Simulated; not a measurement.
All numbers below come from an electronic-structure code, DFT PBE, scalar-relativistic, plane waves, PAW. All cells share a 420 eV cutoff and Γ-centred k meshes spaced at most about 0.3 Å⁻¹ (about 0.25 or finer for metals, 2π included). No spin polarisation.

Each guess is relaxed in cell and atoms at zero pressure, on a coarse mesh first where it starts far from rest and then on a converged one. The steps can't lower the symmetry of the start, but it can rise. Energies are static (0 K, no zero-point motion).

Two unrelaxed guesses for Al5Cl:

A.

```cif
data_structure
_symmetry_space_group_name_H-M 'P-43m'
_symmetry_Int_Tables_number 215
_cell_length_a 4.8587
_cell_length_b 4.8587
_cell_length_c 4.8587
_cell_angle_alpha 90.000
_cell_angle_beta 90.000
_cell_angle_gamma 90.000
_cell_volume 114.70
loop_
_atom_site_label
_atom_site_type_symbol
_atom_site_symmetry_multiplicity
_atom_site_Wyckoff_symbol
_atom_site_fract_x
_atom_site_fract_y
_atom_site_fract_z
_atom_site_occupancy
Al1 Al 4 e 0.27926 0.27926 0.27926 1
Al2 Al 1 a 0.00000 0.00000 0.00000 1
Cl1 Cl 1 b 0.50000 0.50000 0.50000 1
```

B.

```cif
data_structure
_symmetry_space_group_name_H-M 'P6/mmm'
_symmetry_Int_Tables_number 191
_cell_length_a 5.2737
_cell_length_b 5.2737
_cell_length_c 4.0796
_cell_angle_alpha 90.000
_cell_angle_beta 90.000
_cell_angle_gamma 120.000
_cell_volume 98.26
loop_
_atom_site_label
_atom_site_type_symbol
_atom_site_symmetry_multiplicity
_atom_site_Wyckoff_symbol
_atom_site_fract_x
_atom_site_fract_y
_atom_site_fract_z
_atom_site_occupancy
Al1 Al 2 c 0.66667 0.33333 0.00000 1
Al2 Al 3 g 0.50000 0.00000 0.50000 1
Cl1 Cl 1 a 0.00000 0.00000 0.00000 1
```

Question: Which guess leads to the lower structure, and by how much?

Answer: B ends lower, by 0.83 eV/atom. A: P-43m at 19.1 Å³/atom → P-43m at 29.9 Å³/atom; B: P6/mmm at 16.4 Å³/atom → P6/mmm at 20.2 Å³/atom. Counting Al atoms around Cl (those within 1.25 times the shortest such distance or 1.15 times the sum of covalent radii, 1.27 where that leaves under three; a plus sign parts nearer from farther groups; the shortest distance is added where it exceeds 1.18 times the sum of covalent radii), the end of A has Cl 4 and the end of B has Cl 6+12 from 3.2 Å. End of A. Conventional cell: a = 5.637 Å. Al on a site of symmetry 3m is surrounded by 1 Cl at 2.40 Å and 1 Al at 2.48 Å; Al on a site of symmetry -43m is surrounded by 4 Al at 2.48 Å; around Cl lie 4 Al at 2.40 Å. End of B. Conventional cell: a = 5.526 Å, c = 4.578 Å. Al on a site of symmetry -6m2 has 6 Al at 2.79 Å, 3 Al at 3.19 Å and 3 Cl at 3.19 Å; Al on a site of symmetry mmm has 8 Al at 2.76–2.79 Å and 4 Cl at 3.59 Å; Cl is surrounded by 6 Al at 3.19 Å and 12 Al at 3.59 Å (long against the sum of covalent radii).

Ends held by symmetry can be saddle points. Neither end is the lowest form computed: that has space group P4/mmm (No. 123) and lies 123 meV/atom below the better end. Even the lowest of the cells shown lies +0.13 eV/atom against the elements. Some types were kept out of the candidates beforehand, so the set may lack a known form.
